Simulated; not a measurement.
Input

```yaml
crystal:
  lattice:
    - [2.8062517591, 0.0, 0.0]
    - [-1.4031258796, 2.4302853128, 0.0]
    - [0.0, 0.0, 9.3050071382]
  atoms:
    - { symbol: Al, position: [1.0, 0.0, 0.0] }
    - { symbol: Al, position: [1.0, 1.0, 0.5] }
    - { symbol: Al, position: [0.3333333333, 0.6666666667, 0.25] }
    - { symbol: Al, position: [0.6666666667, 0.3333333333, 0.75] }
hamiltonian:
  xc: lda
  pseudopotentials:
    kind: paw
    paw:
      Al: "pseudopotentials/Al.paw"
basis:
  ecutwfc: 420
  fft_grid_basis: typed
kpoints:
  mp_grid: { grid: [17, 17, 5], shift: [0, 0, 0] }
magnetization:
  spin_polarized: false
scf:
  occupations: { method: fermi_dirac, width: 0.1 }
```

Terminal output

```
Warning: the record states the generating functional pbe (its physics header spells it `PBE`), which answers neither for hamiltonian.xc's functional nor for the lda family's — results may be inconsistent (PPs are generated against a specific XC)
Engine: dft, aarch64-unknown-linux-gnu
Pseudopotentials: kind: paw
Pseudopotential: Al, paw, valence charge 3, recommended cutoff 420 eV (normal) 
Functional definition: SPW92
  exchange = slater_x
  correlation = pw_c
Crystal: 4 atoms, lattice volume = 63.460 Å³
Basis set: ecut = 420 eV, 1267 PW (Γ)
Bands: 10, of which v1, the nominal top of the filled ones, is band 6 counted from 1 (5 counted from 0)
Symmetry: 24 space group operations
Space group: P63/mmc (ITA 194), of the structure as read, at distance tolerance 4.0e-5 Å
k-points: 99 of 1445
Non-local potential: Al, projectors of the file, l = 0: 2, l = 1: 2, l = 2: 1
PAW form: soft (Blöchl's): semilocal exchange-correlation on the pseudo side does not see the compensation charge
PAW frozen core: Al, regenerated for the run's functional, and the local potential with it (the file was generated under x = pbe(κ = 0.804, μ = 0.2195149727645171), c = pbe(β = 0.06672455060314922))
PAW one-centre angular grid: Al, 110 points (default); XC on 64 Gauss nodes
Initial density: superposition of atomic densities (neutral atoms: chi_scale 0, normalization atom), corrected by the library's trained network
Initial wavefunctions: pseudopotential atomic-orbital guess
Functional: x = slater, c = lda
SCF iter   1: F=—  HF=-2051.484660 eV  |F-HF|=—  |Δ(HF+E_count)|=         —  Δρ=3.74e-3  dr2=9.10e-3  ethr=1.77e-3  ⟨swp⟩=7.2  Hψ=19242  notcnv=0  defer=15
automatic band count: the SCF goes on with 14 bands, as 10 were too few: the levels above may hold too much charge
SCF iter   2: F=—  HF=-2051.482302 eV  |F-HF|=—  |Δ(HF+E_count)|=   2.36e-3  Δρ=2.33e-3  dr2=3.71e-3  ethr=7.58e-5  ⟨swp⟩=1.0  Hψ=2181  notcnv=0  defer=21
SCF iter   3: F=—  HF=-2051.480783 eV  |F-HF|=—  |Δ(HF+E_count)|=   1.52e-3  Δρ=1.32e-4  dr2=1.72e-5  ethr=3.09e-5  ⟨swp⟩=2.0  Hψ=1855  notcnv=0  defer=21
SCF iter   4: F=—  HF=-2051.480778 eV  |F-HF|=—  |Δ(HF+E_count)|=   4.77e-6  Δρ=6.88e-5  dr2=1.39e-5  ethr=1.43e-7  ⟨swp⟩=2.0  Hψ=1648  notcnv=0  defer=21
iter 5 did not close the SCF: its close was put off for the readings that it lacked (scf_convergence_deferred on its scf_iter line)
SCF iter   5: F=-2051.480774 eV  HF=-2051.480774 eV  |F-HF|=3.43e-9  |Δ(HF+E_count)|=   3.94e-6  Δρ=4.94e-6  dr2=1.42e-8  ethr=1.16e-7  ⟨swp⟩=2.1  Hψ=1583  notcnv=0  defer=21
SCF iter   6: F=-2051.480774 eV  HF=-2051.480774 eV  |F-HF|=6.96e-11  |Δ(HF+E_count)|=   9.62e-9  Δρ=7.26e-7  dr2=3.21e-10  ethr=1.18e-10  ⟨swp⟩=1.0  Hψ=3603  notcnv=0
SCF 1 converged in 6 iterations: F = -2051.480774 eV  dr2 = 3.21e-10
SCF converged after 6 iterations
Free energy (F): -2051.480774 eV
Harris-Foulkes:  -2051.480774 eV  (|F-HF|=6.96e-11)
Internal energy: -2051.430277 eV  (E = F + TS)
E sigma→0 (E₀):  -2051.455526 eV
Entropy (-TS):   -0.050497 eV (-12.624 meV/atom)
Fermi energy:    8.147586 eV
--- Per-component energies (eV) ---
  E_band       = 43.669743
  E_kinetic    = 93.723373
  E_local      = 39.497195  (includes V_loc(G=0)·N_el)
  E_nonlocal   = 44.247749
  E_hartree    = 0.413996
  E_xc         = -158.378935
  E_vxc        = -118.484134  (∫ρ·V_xc dr)
  E_paw        = -1773.239117  (= ΣΔE_a)
  E_vpaw       = -16.142412  (= ΣTr[D̂ρ^β])
  E_aug_tail   = -0.000016  (compensation charges beyond the density's cutoff)
  E_ewald      = -297.917388
  E_core_change = 0.222866  (= ΣΔE_core)
  E_smearing   = -0.050497  (= −TS)
  E_closure    = 0.000000  (closes the sum)
  Σ components = -2051.480774   (vs F -2051.480774, Δ=0.00e0)
```

Cost: the run behind this (4 atoms in its input) took 2.5 s of wall time on 2 threads (processor not recorded). The program was a development build.
